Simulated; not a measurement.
**What DFT gives for TaS₂**

```xyz
12
Lattice="1.6592 2.8739 0.0000 -1.6592 2.8739 0.0000 0.0000 0.0000 24.1542" Properties=species:S:1:pos:R:3 pbc="T T T"
S    -0.0002    1.9160   16.5215
S    -0.0002    3.8317    4.4444
S    -0.0002    1.9160   19.7098
S     0.0000    3.8320    7.6327
S    -0.0002    1.9160    1.5867
S    -0.0002    3.8317   13.6638
S    -0.0002    1.9160   10.4904
S     0.0000    3.8320   22.5675
Ta    0.0000    0.0000    0.0000
Ta    0.0000    0.0000   12.0771
Ta    0.0000    0.0000    6.0386
Ta    0.0000    0.0000   18.1157
```

Level: PBE, spin-orbit coupling; 420 eV; 10×10×2 Γ-centred mesh; fermi-dirac occupations (width 0.0381 eV); the program, fixed geometry.

The state carries no moments; the state need not be the lowest.

(1) Where is the largest force?

(2) What does the stress say?

(3) How is the charge shared?

(4) Is there a gap?

Origin: a known structure type with other elements, at an estimated volume, so it need not be a known compound.

## Answers

(1) The largest is on S5 (and as large on other atoms): 0.56 eV/Å, components (0.00, 0.00, -0.56). It makes 50° with the line to a nearest neighbour, Ta9 at 2.49 Å.

(2) The pressure is 0.0 GPa (compression positive), so with the atoms held at these fractions the cell is close to zero pressure. The principal stresses -2.7, 1.3, 1.3 GPa differ, so its shape would change too.

(3) Bader charges in e: Ta +1.71 to +1.82, S -0.88. In the mean Ta gives up most and S takes most.

(4) It is a metal, with about 6.9 states/eV a cell as the mean within 0.25 eV of the Fermi level, mostly Ta d (68 %) and S p (26 %).

Timing: the run behind this (12 atoms in its input) took 9.9 min of wall time on 4 threads (processor not recorded). The program was a development build.
